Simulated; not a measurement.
# Yb3SnO: Yb vacancy

Level of theory: PBEsol, no spin polarisation, scalar-relativistic; plane waves to 420 eV (PAW set soft_2), k-mesh 3×3×3.

The relaxed host crystal (no gap at this level of theory):

```cif
data_structure
_symmetry_space_group_name_H-M 'P 1'
_symmetry_Int_Tables_number 1
_cell_length_a 4.7052
_cell_length_b 4.7052
_cell_length_c 4.7052
_cell_angle_alpha 90.000
_cell_angle_beta 90.000
_cell_angle_gamma 90.000
_cell_volume 104.17
loop_
_atom_site_label
_atom_site_type_symbol
_atom_site_fract_x
_atom_site_fract_y
_atom_site_fract_z
_atom_site_occupancy
Yb1 Yb 0.00000 0.50000 0.50000 1
Yb2 Yb 0.50000 0.00000 0.50000 1
Yb3 Yb 0.50000 0.50000 0.00000 1
Sn1 Sn 0.00000 0.00000 0.00000 1
O1 O 0.50000 0.50000 0.50000 1
```

Supercell of 20 atoms, rows of the matrix [[-1,1,1],[1,-1,1],[1,1,-1]] times the cell vectors; Yb vacancy at (0.000, 0.500, 0.500) in fractions of the cell above. Atoms are relaxed at the host's cell, from a start shaken by 0.05 Å near the defect.

Distances from the empty Yb site (Å), by shell of the perfect crystal:

```
shell  perfect crystal  relaxed, charge 0
  2 O             2.35               2.44
```

```csv
charge,gap of the cell on the mesh (eV)
0,0.00
```

No formation energy is given, since most atoms moved, so the host may distort by itself.

Caveats: 4f shell without a U, which puts 4f levels too near the Fermi level; most atoms moved far, the host may distort by itself; small supercell, so energies and levels can be off by tenths of an eV; one random start near the defect, so other minima are possible.

Wall time of the runs, where recorded: PBEsol single point (20 atoms), 4.8 s; PBEsol cell relaxation (5 atoms), 10 s; PBEsol relaxation (19 atoms), 3.8 min. They ran on 8 threads of Arm Neoverse V2. Launch command: `dft run input.yaml --threads 8 --pin off --max-ram 14336MiB --backend cpu --events-out ev --progress --plain --runs-dir out`. Each time covers all that its run computed. The machines were shared, so the times are rough. The program was a development build.
